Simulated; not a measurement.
Set up this calculation, as the native input.

```
Task                : elastic constants
Functional          : PBE
Potentials or basis : all-electron LAPW, scalar-relativistic
Cutoff              : 147 eV (chosen from the basis error)
Basis error allowed : 0.002 eV/atom
k mesh              : 5 × 5 × 5
Occupations         : fermi-dirac, width 0.05 eV
Spin                : no spin polarisation
```

The system is SnS.

```
Sn S
1.0
     3.66318    0.00000    0.00000
     0.00000    3.66318    0.00000
     0.00000    0.00000    3.66318
Sn S
1 1
Direct
  0.00000 0.00000 0.00000
  0.50000 0.50000 0.50000
```

The cell was built by a generator and needn't be a form met in nature.

One way to write it, as run:

input.yaml

```yaml
crystal:
  lattice:
    - [3.66317621, 0.0, 0.0]
    - [0.0, 3.66317621, 0.0]
    - [0.0, 0.0, 3.66317621]
  atoms:
    - { symbol: Sn, position: [0.0, 0.0, 0.0] }
    - { symbol: S, position: [0.5, 0.5, 0.5] }
kpoints:
  mp_grid: { grid: [5, 5, 5] }
scf:
  occupations: { method: fermi_dirac, width: 0.05 }
hamiltonian:
  xc: pbe
  pseudopotentials: { kind: all_electron, lapw: { basis_error: 0.002 } }
output:
  forces: true
  stress: true
elastic:
  mode: relaxed_ion
  stencil: two_point
```

Potentials or basis: all-electron LAPW, scalar-relativistic.

Launch:

```sh
$ dft run input.yaml --threads 1 --pin off --max-ram 3072MiB --backend cpu --events-out ev --progress --plain --runs-dir out
```

Results of the run:

```
Pressure                        : -4.4 GPa
Band gap on the k mesh          : none (metal or under the smearing width)
Elastic constants C11, C12, C44 : 55, 16, -15 GPa
Voigt bulk modulus              : 29 GPa
```

Caveat: the k mesh is thin for a metal, which can move the energy by tens of meV per atom; a metal's response needs a denser mesh; the cell is more than 3 GPa from zero pressure, which shifts response properties; the elastic tensor has a negative eigenvalue, so either the cell is unstable as it stands or the mesh is too thin.

Wall time 17 s on 1 thread of Arm Neoverse V1, with other jobs on the host, peak memory 0.26 GiB.
